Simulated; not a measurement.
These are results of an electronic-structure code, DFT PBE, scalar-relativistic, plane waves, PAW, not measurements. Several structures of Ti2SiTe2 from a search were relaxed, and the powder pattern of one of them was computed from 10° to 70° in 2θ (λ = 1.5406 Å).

Cu Kα1 powder pattern (kinematic, no thermal factors).
```tsv
2θ (°)	relative intensity
16.77	53
25.26	18
27.90	57
29.17	52
32.73	71
37.99	100
42.75	7
44.46	9
49.36	42
51.82	32
51.87	6
52.49	16
56.24	12
57.65	7
58.37	7
59.92	5
60.49	12
61.36	3
63.93	21
67.31	11
68.59	2
68.71	1
```

Question: Which structure gives it?
A.

```cif
data_structure
_symmetry_space_group_name_H-M 'R-3m:H'
_symmetry_Int_Tables_number 166
_cell_length_a 3.6758
_cell_length_b 3.6758
_cell_length_c 29.4967
_cell_angle_alpha 90.000
_cell_angle_beta 90.000
_cell_angle_gamma 120.000
_cell_volume 345.14
loop_
_atom_site_label
_atom_site_type_symbol
_atom_site_symmetry_multiplicity
_atom_site_Wyckoff_symbol
_atom_site_fract_x
_atom_site_fract_y
_atom_site_fract_z
_atom_site_occupancy
Ti1 Ti 6 c 0.66667 0.33333 0.71560 1
Si1 Si 3 a 0.00000 0.00000 0.00000 1
Te1 Te 6 c 0.00000 0.00000 0.77578 1
```

B.

```cif
data_structure
_symmetry_space_group_name_H-M 'P-3m1'
_symmetry_Int_Tables_number 164
_cell_length_a 3.6570
_cell_length_b 3.6570
_cell_length_c 10.2186
_cell_angle_alpha 90.000
_cell_angle_beta 90.000
_cell_angle_gamma 120.000
_cell_volume 118.35
loop_
_atom_site_label
_atom_site_type_symbol
_atom_site_symmetry_multiplicity
_atom_site_Wyckoff_symbol
_atom_site_fract_x
_atom_site_fract_y
_atom_site_fract_z
_atom_site_occupancy
Ti1 Ti 2 d 0.33333 0.66667 0.14213 1
Si1 Si 1 a 0.00000 0.00000 0.00000 1
Te1 Te 2 d 0.66667 0.33333 0.31767 1
```

C.

```cif
data_structure
_symmetry_space_group_name_H-M 'P-6m2'
_symmetry_Int_Tables_number 187
_cell_length_a 3.6898
_cell_length_b 3.6898
_cell_length_c 10.5671
_cell_angle_alpha 90.000
_cell_angle_beta 90.000
_cell_angle_gamma 120.000
_cell_volume 124.60
loop_
_atom_site_label
_atom_site_type_symbol
_atom_site_symmetry_multiplicity
_atom_site_Wyckoff_symbol
_atom_site_fract_x
_atom_site_fract_y
_atom_site_fract_z
_atom_site_occupancy
Ti1 Ti 2 h 0.33333 0.66667 0.85385 1
Si1 Si 1 a 0.00000 0.00000 0.00000 1
Te1 Te 2 i 0.66667 0.33333 0.68956 1
```

Answer: C. Its strongest line, at 2θ = 37.99°, has d = λ/(2 sin θ) = 2.367 Å and is the (1 0 3) reflection of the conventional P-6m2 cell with a = 3.690 Å, c = 10.567 Å. The others have their strongest lines at 31.9° (R-3m); 33.3° (P-3m1). In energy it lies 53 meV/atom above the lowest of those shown.

These are computed cells and needn't be stable.

Time and hardware: 3 of the runs behind this (PBE cell relaxation; inputs of 5 atoms) took 52 s to 2.1 min of wall time each, on one thread of Intel Xeon 6975P-C (Granite Rapids). Launch command: `dft run input.yaml --threads 1 --pin off --max-ram 2560MiB --backend cpu --events-out ev --progress --plain --runs-dir out`. The hosts were shared, and the program was a development build.
